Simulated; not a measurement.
Method: DFT PBE, scalar-relativistic, plane waves, PAW. All cells share a 420 eV cutoff and Γ-centred k meshes spaced at most about 0.3 Å⁻¹ (about 0.25 or finer for metals, 2π included). No spin polarisation.

Each guess is relaxed in cell and atoms at zero pressure, on a coarse mesh first where it starts far from rest and then on a converged one. The steps can't lower the symmetry of the start, but it can rise. Energies are static (0 K, no zero-point motion).

Two unrelaxed guesses for BSe:

Guess 1.

Space group Fd-3m:1 (No. 227). a = 7.065 Å, b = 7.065 Å, c = 7.065 Å, α = 90.00°, β = 90.00°, γ = 90.00°
```
atom  site  symmetry       x       y       z
   B    8a      -43m  0.2500  0.2500  0.2500
  Se    8b      -43m  0.0000  0.0000  0.5000
```

Guess 2.

Space group I4/mmm (No. 139). a = 4.480 Å, b = 4.480 Å, c = 4.437 Å, α = 90.00°, β = 90.00°, γ = 90.00°
```tsv
atom	site	symmetry	x	y	z
B	2b	4/mmm	0.0000	0.0000	0.5000
Se	2a	4/mmm	0.0000	0.0000	0.0000
```

**Question.** Where do they end, and which end is lower?

**Answer.** Guess 2 ends lower, by 0.99 eV/atom. Guess 1: Fd-3m at 22.0 Å³/atom → Fd-3m at 14.3 Å³/atom; Guess 2: I4/mmm at 22.3 Å³/atom → Fm-3m (rock salt type) at 13.0 Å³/atom. Counting Se atoms around B (those within 1.25 times the shortest such distance or 1.15 times the sum of covalent radii; a plus sign parts nearer from farther groups; the shortest distance is added where it is long for a bond), the end of guess 1 has B 4+6 from 2.6 Å and the end of guess 2 has B 6. End of guess 1. Conventional cell: a = 6.113 Å. Around B lie 4 B at 2.65 Å, 4 Se at 2.65 Å and 6 Se at 3.06 Å; Se has 4 B at 2.65 Å, 4 Se at 2.65 Å and 6 B at 3.06 Å. End of guess 2. Conventional cell: a = 4.705 Å. Around B lie 6 Se at 2.35 Å; Se is surrounded by 6 B at 2.35 Å.

Ends held by symmetry can be saddle points. Neither end is the lowest form computed: that has space group P6_3mc (No. 186) and lies 233 meV/atom below the better end. Even the lowest of the cells shown lies +0.93 eV/atom against the elements. In Fm-3m an odd number of electrons in the primitive cell allows no gap without spin; a larger cell or a magnetic state could open one. Some types were kept out of the candidates beforehand, so the set may lack a known form.
